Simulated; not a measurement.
## Li₂O (Fm-3m): G0W0 and the choice of datasets

```yaml
crystal:
  lattice:
    - [0.00000, 2.22915, 2.22915]
    - [2.22915, 0.00000, 2.22915]
    - [2.22915, 2.22915, 0.00000]
  atoms:
    - { symbol: O, position: [0.00000, 0.00000, 0.00000] }
    - { symbol: Li, position: [0.25000, 0.25000, 0.25000] }
    - { symbol: Li, position: [0.75000, 0.75000, 0.75000] }
```

Held fixed:

* orbitals: PBE
* k mesh: 4×4×4
* empty bands: 143
* response cutoff: 200 eV
* frequencies: plasmon pole, fitted at 0 and 22.31i eV
* q → 0 term: analytic weight of Carrier, Rohra and Görling
* band sums: cut at the band count

The gap is read from Γ to k = (0, -0.5, -0.5), linearised, between the Kohn-Sham band edges among the points solved. The direct gap is read between the top filled and lowest empty Kohn-Sham band at Γ. ε∞ is the electronic dielectric constant on this mesh.

| datasets, wave cutoff | KS gap (eV) | G0W0 gap (eV) | direct at Γ (eV) | ε∞ |
| --- | --- | --- | --- | --- |
| all-electron, 3300 eV | 5.19 | 7.52 | 8.60 | 2.8 |
| hard PAW, 700 eV | 5.19 | 7.52 | 8.60 | 2.8 |
| hand-made PAW, accurate, 900 eV | 5.19 | 7.52 | 8.60 | 2.8 |
| hand-made PAW, 930 eV | 5.19 | 7.52 | 8.61 | 2.8 |
| JTH PAW, 700 eV | 5.18 | 7.43 | 8.51 | 2.8 |
| soft PAW (1st gen.), 420 eV | 5.19 | 7.48 | 8.55 | 2.8 |
| norm-conserving, 1240 eV | 5.19 | ? | ? | ? |

Task: Fill in the row for norm-conserving, 1240 eV.

Result: G0W0 gap 7.42 eV, direct at Γ 8.48 eV, ε∞ 2.8.

The cell is a model at fixed atoms and needn't be the relaxed known crystal. Soft PAW datasets can miss an all-electron G0W0 gap by more than 5 %. With norm-conserving pseudopotentials the core–valence exchange is only approximate, which can shift gaps by tenths of an eV and RPA lattice constants by most of a per cent. Points k are given in fractions of the reciprocal vectors. The mesh is coarse, so these are values at the stated settings, not converged ones. Band sums or response are cut, so the gap isn't at its basis limit. The gap is read on the mesh, and the crystal's band edges can lie off it.
